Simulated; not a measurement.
**Pressure against volume in Zr3TiB4**

It was reached by relaxing an invented guess, and it needn't be the stable form of this composition.

Computed with DFT PBE, scalar-relativistic, plane waves, PAW. Plane waves to 420 eV, a 12×12×4 mesh through Γ for the 8-atom cell and 0.10 eV Gaussian smearing; no spin polarisation.

```
CELL_PARAMETERS angstrom
3.12442 0.00000 0.00000
-1.56221 2.70583 0.00000
0.00000 0.00000 12.25597
ATOMIC_POSITIONS crystal
Zr 0.00000 0.00000 0.72739
Zr 0.00000 0.00000 0.27261
Zr 0.33333 0.66667 0.50000
Ti 0.00000 0.00000 0.00000
B 0.33333 0.66667 0.87027
B 0.66667 0.33333 0.86999
B 0.33333 0.66667 0.12973
B 0.66667 0.33333 0.13001
```

The cell was set to several volumes, with shape and atoms relaxed at each where symmetry leaves them free. Pressure is positive in compression, and energies count from the lowest row. No row has a gap on its mesh.

| row | V (Å³/atom) | P (GPa) | ΔE (meV/atom) |
| --- | --- | --- | --- |
| 1 | 11.398 | 25.53 | 112.2 |
| 2 | 11.786 | ? | ? |
| 3 | 12.175 | 10.97 | 25.2 |
| 4 | 12.563 | 5.07 | 5.9 |
| 5 | 12.952 | 0.02 | 0.0 |
| 6 | 13.340 | -4.29 | 5.4 |
| 7 | 13.729 | -7.90 | 20.5 |
| 8 | 14.247 | -11.74 | 52.7 |

Question: Find B = −V·ΔP/ΔV from rows 4 and 6 and from rows 1 and 3, and from the two its slope B′ and its value B0 at zero pressure.

Answer: Rows 4 and 6 give −(12.563 + 13.340)/2 × (-4.29 − (5.07))/(13.340 − 12.563) = 156.0 GPa at a mean pressure of 0.39 GPa. Rows 1 and 3 give −(11.398 + 12.175)/2 × (10.97 − (25.53))/(12.175 − 11.398) = 220.9 GPa at a mean pressure of 18.25 GPa. So B′ = (220.9 − 156.0)/(18.25 − (0.39)) = 3.63 and B0 = 156.0 − 3.63 × (0.39) = 154.6 GPa. A third-order Birch–Murnaghan fit to all the energies gives B0 = 154.0 GPa and B′ = 4.2.

Question: Estimate the pressure and energy of row 2.

Answer: From row 5, V0 = 12.952 × (1 + (0.02)/154.6) = 12.954 Å³/atom. Murnaghan's form P = (B0/B′)·[(V0/V)^B′ − 1] gives (154.6/3.63) × [(12.954/11.786)^3.63 − 1] = 17.43 GPa; the computed pressure is 17.75 GPa, so the estimate is off by -0.32 GPa. The work of compression from row 3, with the mean of the two pressures, gives ΔE = 25.2 + (17.43 + 10.97)/2 × (12.175 − 11.786)/160.2 × 1000 = 59.7 meV/atom (1 eV/Å³ = 160.2 GPa); the computed value is 59.8 meV/atom.

All volumes keep the k mesh of the relaxed cell. A later test with randomly moved atoms came back to the same energy, though modes that don't fit the test's cell weren't probed.

Zr3TiB4 stiffens steadily under compression, and its energy rises faster on squeezing than on stretching, as expected when short-range repulsion outgrows cohesion. The coordinates suggest why it is only moderately stiff. Nearly flat boron honeycombs enclose the Ti layer, as in a diboride, while the Zr layer at mid-cell lies between two other Zr layers and has no boron next to it. Strong B–B covalency and metal–boron d–p bonding resist compression in the diboride part, whereas the Zr–Zr contacts are softer. A B0 near 154 GPa, below those of the parent diborides but above that of Zr metal, fits this mixture.

The smaller B′ from the pressure differences, 3.63 against 4.2, probably reflects averaging over a wide range, since B′ usually falls with pressure. The softer metal layers probably take up more than their share of the strain, but without the cell shape at each volume the directional compressibilities remain open.

Wall time of the runs with 8 atoms in the input, where recorded: PBE cell relaxation (2 runs), 18 to 77 s each; PBE fixed-volume relaxation (7 runs), 50 to 91 s each. They ran on one thread of Intel Xeon Platinum 8488C (Sapphire Rapids). Launch command: `dft run input.yaml --threads 1 --pin off --max-ram 2560MiB --backend cpu --events-out ev --progress --plain --runs-dir out`. This isn't a like-for-like benchmark. The hosts were shared with other jobs. The program was a development build.
